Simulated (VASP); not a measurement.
# BN: gap at finite temperature by random displaced supercells

BN, F-43m (no. 216), 2 atoms in the cell. PBE, Monte Carlo sampling of harmonic displacements in a supercell; PAW potentials N, B (PBE set).

Variation: 12 random structures at 600.0 K; Supercell: 4 × 4 × 4; Temperature of the samples (K): 600; Quantum statistics: yes.

## Input

INCAR.step1:
```
PREC = Accurate
ENCUT = 460
EDIFF = 1E-8
LREAL = F
LASPH = T
LWAVE = F
LCHARG = F
ALGO = Normal
NELM = 100
ISMEAR = 0
SIGMA = 0.01
EFERMI = MIDGAP
GGA = PE
IBRION = 2
ISIF = 3
NSW = 60
EDIFFG = -0.001
```

INCAR.step2:
```
PREC = Accurate
ENCUT = 460
EDIFF = 1E-7
LREAL = F
LASPH = T
LWAVE = F
LCHARG = F
ALGO = Normal
NELM = 100
ISMEAR = 0
SIGMA = 0.01
EFERMI = MIDGAP
GGA = PE
IBRION = 6
NFREE = 2
POTIM = 0.015
NSW = 1
PHON_LMC = T
PHON_NSTRUCT = 12
TEBEG = 600.0
PHON_LBOSE = T
KPAR = 2
```

INCAR.step3:
```
PREC = Normal
ENCUT = 460
EDIFF = 1E-6
LREAL = Auto
LASPH = T
LWAVE = F
LCHARG = F
ALGO = Normal
NELM = 100
ISMEAR = 0
SIGMA = 0.01
EFERMI = MIDGAP
GGA = PE
NCORE = 2
NBANDS = 280
```

KPOINTS.step1:
```
k-points
0
Gamma
  14 14 14
```

KPOINTS.step2:
```
Automatic mesh
0
Gamma
  2 2 2
  0 0 0
```

POSCAR.step1:
```
BN
1.0
    0.0000000000      1.8130010000      1.8130010000
    1.8130010000      0.0000000000      1.8130010000
    1.8130010000      1.8130010000      0.0000000000
N B
1 1
Direct
    0.2500000000      0.2500000000      0.2500000000
    0.0000000000      0.0000000000      0.0000000000
```

POSCAR.step2:
```
N  B
 1.0000000000000000
     0.0000000000000000    7.2459263247330146    7.2459263247330146
     7.2459263247330146    0.0000000000000000    7.2459263247330146
     7.2459263247330146    7.2459263247330146    0.0000000000000000
 N   B
  64  64
Direct
  0.0625000000000000  0.0625000000000000  0.0625000000000000
  0.0625000000000000  0.0625000000000000  0.3125000000000001
  0.0625000000000000  0.0625000000000000  0.5624999999999999
  0.0625000000000000  0.0625000000000000  0.8125000000000000
  0.0625000000000000  0.3125000000000001  0.0625000000000000
  0.0625000000000000  0.3125000000000000  0.3125000000000000
  0.0624999999999997  0.3124999999999997  0.5625000000000003
  0.0625000000000000  0.3125000000000001  0.8125000000000000
  0.0625000000000000  0.5625000000000001  0.0625000000000000
  0.0625000000000000  0.5625000000000001  0.3125000000000001
  0.0624999999999998  0.5624999999999999  0.5625000000000002
  0.0624999999999998  0.5624999999999998  0.8125000000000002
  0.0625000000000001  0.8125000000000000  0.0624999999999999
  0.0625000000000000  0.8125000000000000  0.3125000000000001
  0.0624999999999998  0.8124999999999999  0.5625000000000002
  0.0624999999999998  0.8125000000000000  0.8125000000000002
  0.3125000000000001  0.0625000000000000  0.0625000000000000
  0.3125000000000000  0.0625000000000000  0.3125000000000000
  0.3124999999999997  0.0624999999999997  0.5625000000000003
  0.3125000000000001  0.0625000000000000  0.8125000000000000
  0.3125000000000000  0.3125000000000000  0.0625000000000000
  0.3125000000000000  0.3125000000000000  0.3125000000000000
  0.3124999999999999  0.3124999999999999  0.5625000000000002
  0.3125000000000000  0.3125000000000000  0.8125000000000001
  0.3125000000000001  0.5625000000000001  0.0625000000000000
  0.3124999999999999  0.5625000000000003  0.3125000000000001
  0.3124999999999999  0.5624999999999999  0.5625000000000001
  0.3125000000000001  0.5625000000000003  0.8125000000000000
  0.3125000000000002  0.8125000000000002  0.0624999999999998
  0.3125000000000000  0.8125000000000001  0.3125000000000000
  0.3124999999999999  0.8124999999999999  0.5625000000000002
  0.3124999999999997  0.8124999999999999  0.8125000000000003
  0.5625000000000002  0.0625000000000001  0.0624999999999999
  0.5625000000000002  0.0625000000000000  0.3125000000000000
  0.5624999999999999  0.0624999999999998  0.5625000000000002
  0.5624999999999998  0.0624999999999998  0.8125000000000002
  0.5625000000000002  0.3125000000000001  0.0624999999999999
  0.5625000000000003  0.3125000000000000  0.3125000000000000
  0.5624999999999999  0.3124999999999999  0.5625000000000001
  0.5625000000000003  0.3125000000000001  0.8125000000000000
  0.5625000000000002  0.5625000000000002  0.0624999999999999
  0.5625000000000002  0.5625000000000002  0.3125000000000000
  0.5624999999999999  0.5624999999999999  0.5625000000000002
  0.5625000000000002  0.5625000000000002  0.8125000000000001
  0.5624999999999999  0.8125000000000000  0.0625000000000000
  0.5625000000000002  0.8125000000000001  0.3125000000000000
  0.5625000000000003  0.8125000000000002  0.5624999999999998
  0.5624999999999999  0.8125000000000001  0.8125000000000001
  0.8125000000000000  0.0625000000000001  0.0624999999999999
  0.8125000000000000  0.0624999999999999  0.3125000000000001
  0.8124999999999999  0.0624999999999998  0.5625000000000002
  0.8125000000000000  0.0624999999999998  0.8125000000000002
  0.8125000000000002  0.3125000000000002  0.0624999999999998
  0.8125000000000001  0.3125000000000000  0.3125000000000000
  0.8124999999999999  0.3124999999999999  0.5625000000000002
  0.8124999999999999  0.3124999999999997  0.8125000000000003
  0.8124999999999999  0.5624999999999998  0.0625000000000002
  0.8125000000000001  0.5625000000000002  0.3125000000000000
  0.8125000000000002  0.5625000000000003  0.5624999999999998
[... 24 lines left out ...]
  0.2499999999999999  0.0000000000000000  0.7500000000000001
  0.2500000000000000  0.2500000000000000 -0.0000000000000000
  0.2500000000000000  0.2500000000000000  0.2500000000000000
  0.2499999999999999  0.2499999999999999  0.5000000000000001
  0.2499999999999999  0.2499999999999999  0.7500000000000001
  0.2500000000000000  0.4999999999999999 -0.0000000000000000
  0.2500000000000001  0.5000000000000002  0.2499999999999999
  0.2500000000000002  0.5000000000000000  0.4999999999999999
  0.2499999999999998  0.4999999999999998  0.7500000000000002
  0.2500000000000001  0.7500000000000001 -0.0000000000000001
  0.2499999999999999  0.7500000000000001  0.2500000000000001
  0.2500000000000001  0.7500000000000000  0.5000000000000000
  0.2499999999999999  0.7500000000000001  0.7500000000000000
  0.4999999999999999  0.0000000000000000 -0.0000000000000000
  0.5000000000000001  0.0000000000000001  0.2499999999999999
  0.4999999999999998 -0.0000000000000001  0.5000000000000001
  0.4999999999999999  0.0000000000000000  0.7500000000000001
  0.4999999999999999  0.2500000000000000 -0.0000000000000000
  0.5000000000000002  0.2500000000000001  0.2499999999999999
  0.4999999999999999  0.2500000000000001  0.4999999999999999
  0.4999999999999998  0.2499999999999998  0.7500000000000002
  0.4999999999999999  0.4999999999999999 -0.0000000000000000
  0.4999999999999999  0.4999999999999999  0.2500000000000000
  0.4999999999999999  0.4999999999999999  0.4999999999999999
  0.4999999999999999  0.4999999999999999  0.7500000000000001
  0.4999999999999999  0.7500000000000001 -0.0000000000000000
  0.4999999999999999  0.7500000000000001  0.2500000000000001
  0.4999999999999999  0.7500000000000000  0.5000000000000000
  0.4999999999999999  0.7500000000000001  0.7500000000000001
  0.7500000000000001  0.0000000000000000 -0.0000000000000000
  0.7500000000000001  0.0000000000000001  0.2499999999999999
  0.7500000000000001  0.0000000000000001  0.4999999999999998
  0.7500000000000001  0.0000000000000000  0.7500000000000001
  0.7500000000000001  0.2500000000000000 -0.0000000000000000
  0.7500000000000001  0.2499999999999999  0.2500000000000001
  0.7500000000000001  0.2500000000000001  0.4999999999999999
  0.7500000000000001  0.2499999999999999  0.7500000000000000
  0.7500000000000001  0.4999999999999999 -0.0000000000000000
  0.7500000000000001  0.4999999999999999  0.2500000000000001
  0.7500000000000000  0.4999999999999999  0.5000000000000000
  0.7500000000000001  0.4999999999999999  0.7500000000000001
  0.7500000000000001  0.7500000000000001 -0.0000000000000000
  0.7500000000000001  0.7500000000000001  0.2499999999999999
  0.7500000000000001  0.7500000000000001  0.4999999999999999
  0.7500000000000001  0.7500000000000001  0.7500000000000001
```

Commands (each step's output is kept before the next begins; the step before writes the POSCAR.T files):
```
cat potpaw_PBE.64/N/POTCAR potpaw_PBE.64/B/POTCAR > POTCAR
cp INCAR.step1 INCAR
cp KPOINTS.step1 KPOINTS
cp POSCAR.step1 POSCAR
mpirun -np 8 vasp_std > vasp.out
cp CONTCAR POSCAR
cp INCAR.step2 INCAR
cp KPOINTS.step2 KPOINTS
cp POSCAR.step2 POSCAR
mpirun -np 8 vasp_std > vasp.out
cp INCAR.step3 INCAR
mpirun -np 8 vasp_std > vasp.out
cp POSCAR.T=600.10 POSCAR
mpirun -np 8 vasp_std > vasp.out
cp POSCAR.T=600.1 POSCAR
mpirun -np 8 vasp_std > vasp.out
cp POSCAR.T=600.11 POSCAR
mpirun -np 8 vasp_std > vasp.out
cp POSCAR.T=600.12 POSCAR
mpirun -np 8 vasp_std > vasp.out
cp POSCAR.T=600.2 POSCAR
mpirun -np 8 vasp_std > vasp.out
cp POSCAR.T=600.3 POSCAR
mpirun -np 8 vasp_std > vasp.out
cp POSCAR.T=600.4 POSCAR
mpirun -np 8 vasp_std > vasp.out
cp POSCAR.T=600.5 POSCAR
mpirun -np 8 vasp_std > vasp.out
cp POSCAR.T=600.6 POSCAR
mpirun -np 8 vasp_std > vasp.out
cp POSCAR.T=600.7 POSCAR
mpirun -np 8 vasp_std > vasp.out
cp POSCAR.T=600.8 POSCAR
mpirun -np 8 vasp_std > vasp.out
cp POSCAR.T=600.9 POSCAR
mpirun -np 8 vasp_std > vasp.out
```

## Result

- Mean change of the gap (meV): -328
- Standard error (meV): 12

Gap at the supercell's Gamma point:

| sample | averaged edges (eV) | extreme levels (eV) | change (meV) |
|---|---|---|---|
| 1 | 4.092 | 3.864 | -360.6 |
| 2 | 4.121 | 3.895 | -331.6 |
| 3 | 4.201 | 4.008 | -251.6 |
| 4 | 4.051 | 3.905 | -401.5 |
| 5 | 4.151 | 3.876 | -301.6 |
| 6 | 4.107 | 3.799 | -345.4 |
| 7 | 4.078 | 3.881 | -374.5 |
| 8 | 4.090 | 3.709 | -362.9 |
| 9 | 4.161 | 3.915 | -291.3 |
| 10 | 4.158 | 3.914 | -294.9 |
| 11 | 4.163 | 3.759 | -289.4 |
| 12 | 4.119 | 3.935 | -333.8 |

Limits: The shift is that of supercells of 128 atoms and isn't converged in their size; A dozen random samples leave the standard error given; the gap is that between states which the supercell folds onto Gamma, and can miss the true band edges; in this polar crystal the coupling to long waves, often the larger part of the shift, is missing.

VASP 6.6.1 took 2988 s on 8 cores (Intel Xeon 6975P-C (Granite Rapids)), a shared host.
